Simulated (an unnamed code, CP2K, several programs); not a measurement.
Energy against volume for Cu₂MgSiTe₄ (kesterite), at fixed shape and fractional coordinates, computed by several methods (PBE and r2SCAN, where shown, with plane waves in the unnamed code); the cell shown is that of r2SCAN. With free coordinates or axes held, a curve is too stiff, and on another method's shape its minimum isn't the method's own volume. The symmetry is I-4 (No. 82, tetragonal); conventional cell a = 6.059 Å, c = 12.134 Å, 27.84 Å³ an atom. Around Cu lie 4 Te at 2.61 Å; around Cu lie 4 Te at 2.57 Å; around Mg lie 4 Te at 2.77 Å; around Si lie 4 Te at 2.56 Å; around Te lie 1 Si at 2.56 Å and 2 Cu at 2.57–2.61 Å and 1 Mg at 2.77 Å. The structure was generated, not taken from experiment, and needn't be the ground state; spin polarisation is off. Energies count from each curve's lowest point; fits are third-order Birch-Murnaghan.

```cif
data_structure
_symmetry_space_group_name_H-M 'I-4'
_symmetry_Int_Tables_number 82
_cell_length_a 6.0587
_cell_length_b 6.0587
_cell_length_c 12.1336
_cell_angle_alpha 90.000
_cell_angle_beta 90.000
_cell_angle_gamma 90.000
_cell_volume 445.39
loop_
_atom_site_label
_atom_site_type_symbol
_atom_site_symmetry_multiplicity
_atom_site_Wyckoff_symbol
_atom_site_fract_x
_atom_site_fract_y
_atom_site_fract_z
_atom_site_occupancy
Cu1 Cu 2 a 0.00000 0.00000 0.00000 1
Cu2 Cu 2 c 0.00000 0.50000 0.25000 1
Mg1 Mg 2 d 0.50000 0.00000 0.25000 1
Si1 Si 2 b 0.50000 0.50000 0.00000 1
Te1 Te 8 g 0.23187 0.73939 0.38077 1
```

light PBE (260 eV, its own mesh), on the shape of the cell shown:
```tsv
V (Å³/atom)	E (meV/atom)
25.610	94.45
26.723	26.70
27.837	0.00
28.950	8.30
30.064	4.95
31.177	39.87
```
The points scatter about a smooth fit, as a low cutoff and a light mesh can make them, so no fit is quoted.

Question: PBE, on the shape of its own relaxed cell, gives

| V (Å³/atom) | E (meV/atom) |
| --- | --- |
| 26.814 | 17.08 |
| 27.670 | 4.02 |
| 28.525 | 0.00 |
| 29.381 | 3.57 |
| 30.237 | 13.53 |

What equilibrium volume and bulk modulus follow?

Answer: V₀ = 28.53 Å³ an atom and B₀ = 47 GPa.

r2SCAN, on the shape of its own relaxed cell:
```tsv
V (Å³/atom)	E (meV/atom)
26.167	18.21
27.002	4.21
27.837	0.00
28.672	4.05
29.507	15.06
```
V₀ = 27.82 Å³ an atom and B₀ = 53 GPa.

Question: PBE/DZVP (CP2K), on the shape of the cell shown, gives
```tsv
V (Å³/atom)	E (meV/atom)
24.497	148.88
26.167	53.68
27.837	8.33
29.507	0.00
31.177	15.88
```
What equilibrium volume and bulk modulus follow?

Answer: V₀ = 29.18 Å³ an atom and B₀ = 45 GPa.

PBE/SZV (CP2K), on the shape of the cell shown:
```csv
V (Å³/atom),E (meV/atom)
24.497,345.72
26.167,185.55
27.837,84.02
29.507,26.90
31.177,0.00
```
The lowest point is an end point, so the minimum isn't bracketed.

Wall time of the runs with 8 atoms in the input, where recorded: PBE single point in the unnamed code (11 runs), 2.6 to 60 s each; r2SCAN single point in the unnamed code (5 runs), 1.9 to 2 min each. They ran on 2 threads of Arm Neoverse N1. The hosts were shared with other jobs. The unnamed code was a development build.
